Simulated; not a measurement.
## Mg₂Ge (antifluorite): gap against strain (isotropic on every length)

Antifluorite Mg₂Ge, relaxed with r2SCAN, then strained (isotropic on every length; changes of length per length, axes as in the cell below) with the atoms relaxed again within the symmetry that is left. It is cubic, Fm-3m (No. 225); conventional cell a = 6.366 Å, 21.50 Å³ an atom. Ge is surrounded by 8 Mg at 2.76 Å; Mg is surrounded by 4 Ge at 2.76 Å. The values are computed, spin-unpolarised, and not measurements.

```
CELL_PARAMETERS angstrom
0.00000 3.18310 3.18310
3.18310 0.00000 3.18310
3.18310 3.18310 0.00000
ATOMIC_POSITIONS crystal
Ge 0.00000 0.00000 0.00000
Mg 0.25000 0.25000 0.25000
Mg 0.75000 0.75000 0.75000
```

Gaps are the least over each mesh (r2SCAN 8×8×8, HSE06 6×6×6 when unstrained) and the special points, which keep their unstrained names; stress is the change from the unstrained cell, compression positive.

| strain (%) | gap, r2SCAN (eV) | gap, HSE06 (eV) | edges, HSE06 | mean stress, r2SCAN (GPa) | energy rise, r2SCAN (meV/atom) |
| --- | --- | --- | --- | --- | --- |
| -4.15 | 0.324 | 0.405 | Γ → X | +9.17 | 66.3 |
| 0.0 | 0.438 | 0.512 | Γ → X | 0.00 | 0.0 |
| +3.13 | 0.502 | 0.570 | Γ → X | -4.28 | 29.9 |
| +4.0 | 0.517 | 0.583 | Γ → X | -5.17 | 47.6 |

Between zero and the nearest strains the slope of the HSE06 gap against strain is +0.026 eV per percent for negative and +0.019 for positive strain.

Spin-orbit coupling is left out.

The meshes of the hybrids are coarse, so their gaps aren't converged to the digits shown.

Wall time of the runs with 3 atoms in the input: r2SCAN single point (4 runs), 1.4 to 2.2 s each; HSE06 single point (4 runs), 25 to 42 s each. They ran on 4 threads of Intel Xeon 6975P-C (Granite Rapids), where recorded. Launch command of the longest: `dft run input.yaml --threads 4 --pin off --max-ram 3686MiB --backend cpu --events-out ev --progress --plain --runs-dir out`. The times give a sense of scale, and aren't a controlled comparison. Some hosts were shared, and the program was a development build.
